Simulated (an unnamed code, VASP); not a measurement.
Li2O in VASP and in the unnamed code

```
O Li
1.0
     0.00000    2.28637    2.28637
     2.22281    0.00000    2.28637
     2.22281    2.28637    0.00000
O Li
1 2
Cartesian
  0.0000 0.0000 0.0000
  1.1114 1.1432 1.1432
  3.3342 3.4296 3.4296
```

Change from the starting cell: uniaxial_x strain -2.8%.

Alike in both runs: task single point; functional r2SCAN; k mesh 10 × 10 × 10; no spin polarisation.

|  | VASP | unnamed code |
| --- | --- | --- |
| version | VASP 6.6.1 | unnamed code |
| potentials or method | VASP PAW PBE potentials, release 64 (O, Li_sv) | plane waves, PAW |
| plane-wave cutoff (eV) | 520 | 500 |
| occupations | gaussian, width 0.01 eV | fixed |
| valence electrons in the cell | 12 | 12 |

VASP gave:

```
gap on the k mesh at the Fermi level (eV) : 5.66
```

**Question.** Which values does the unnamed code return?

**Answer.** gap on the k mesh at the Fermi level (eV): 5.71.

 A k mesh can miss the band edges.
